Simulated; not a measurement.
Rb₂SbCl₆, a known structure type with other elements, at an estimated volume

```
Rb Sb Cl
1.0
     0.00000    5.03938    5.03938
     5.03938    0.00000    5.03938
     5.03938    5.03938    0.00000
Rb Sb Cl
2 1 6
Direct
  0.25000 0.25000 0.25000
  0.75000 0.75000 0.75000
  0.00000 0.00000 0.00000
  0.75700 0.24300 0.24300
  0.24300 0.75700 0.24300
  0.24300 0.75700 0.75700
  0.75700 0.24300 0.75700
  0.24300 0.24300 0.75700
  0.75700 0.75700 0.24300
```

Method: r2SCAN, no spin polarisation; PAW, plane waves to 500 eV, 5×5×5 Γ-centred mesh, methfessel-paxton occupations (width 0.0218 eV), atoms fixed. The cell carries a charge of -1 e on a uniform background.

Task: What is the band gap?

Result: The gap is 3.01 eV, indirect (the least direct gap found is 3.28 eV). A semilocal functional usually gives too small a gap.

Task: Describe some of the short contacts.

Result: Sb–Cl at 2.45 Å: least valence density 0.53 e/Å³ and ELF 0.37 there. Rb–Cl at 3.56 Å: least valence density 0.05 e/Å³ and ELF 0.02 there, a closed-shell (ionic or weak) contact. These are pseudo-fields; inside the PAW spheres they differ from the all-electron ones.

Task: What is the character of the valence top and the conduction bottom?

Result: Within 0.7 eV of the edges, the states project mainly on Cl p (62 %) and Sb s (34 %) below the gap and on Sb p (52 %) and Cl p (21 %) above it.

Task: Which element gives electrons and which takes them?

Result: Bader charges in e: Rb +0.87, Sb +1.75, Cl -0.75. In the mean Sb gives up most and Cl takes most.

Task: Which atom feels the largest force, and which way?

Result: The largest is on Cl8 (and as large on other atoms): 2.16 eV/Å, components (0.00, 0.00, 2.16). It makes 180° with the line to a nearest neighbour, Sb3 at 2.45 Å, pointing away from it.

Origin: a known structure type with other elements, at an estimated volume, so it need not be a known compound. Caveats: no spin-orbit coupling, which can shift this gap by tenths of an eV; atoms or cell far from equilibrium; charged cell with a uniform background.

Timing: the run behind this (9 atoms in its input) took 64 s of wall time on one thread (processor not recorded). The program was a development build.
